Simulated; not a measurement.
Single point with PBEsol, no spin polarisation. Cutoff 420 eV, PAW datasets, 6×6×6 Γ-centred k mesh, gaussian filling (width 0.028 eV).

Computed maps in the lattice plane spanned by a (left to right, 5.98 Å, 18 points from zero) and b (bottom to top, 5.98 Å, 18 points from zero), 60° apart, at height 0.241 along c. The fields are smooth PAW ones with compensation charges, not the true ones near nuclei.

Valence density. Digits on a logarithmic scale: 0 up to 0.03 e/Å³, each further digit a factor of 1.6, 9 from 1.3 e/Å³ up:
```
555444566666544455
666544445666544556
556653334455555566
524654333344555566
632565333344555556
655565433345555555
566665433455665544
455555433456666544
334444333456556654
333333323456524664
432333332346643565
433344433345665665
543455554334566666
544456666543345565
544566556653334455
444566534664323344
444556642565433344
555455665566433344
```

ELF. Ten even steps from '0' (0.11) to '9' (0.87):
```
764213676787411357
788521256776422477
447851013454322576
354784000122222477
568587200012222368
755699511244432236
688899622577775323
268999623798778631
014676412798546752
100233101699684574
200122210389765476
300146652148964577
411368997424887787
421478899842367776
322477568983112344
222378476786100012
222258647477300012
432236853477410134
```

Q: The cell is Si3Bi. Which atoms lie within 0.2 Å of this plane, and where (fractions of a and b)?

A: Si at (0.42, 0.08), Si at (0.74, 0.42), Si at (0.08, 0.74). The whole cell:
```xyz
8
Lattice="2.9877 5.1748 0.0000 -2.9877 5.1748 0.0000 0.0000 -3.4499 5.4904" Properties=species:S:1:pos:R:3 pbc="T T T"
Bi    0.0000    0.0000    2.7457
Bi    0.0000    6.8997    2.7446
Si    1.0263    1.7568    1.3259
Si    0.9531    5.1851    1.3259
Si   -1.9793    3.4076    1.3259
Si   -1.0263    5.1429    4.1644
Si   -0.9531    1.7146    4.1644
Si    1.9793    3.4921    4.1644
```

Origin: a known structure type with other elements, at an estimated volume, so it need not be a known compound. Caveats: atoms or cell far from equilibrium.

Timing: the run behind this (8 atoms in its input) took 1.7 min of wall time on one thread (processor not recorded). The program was a development build.
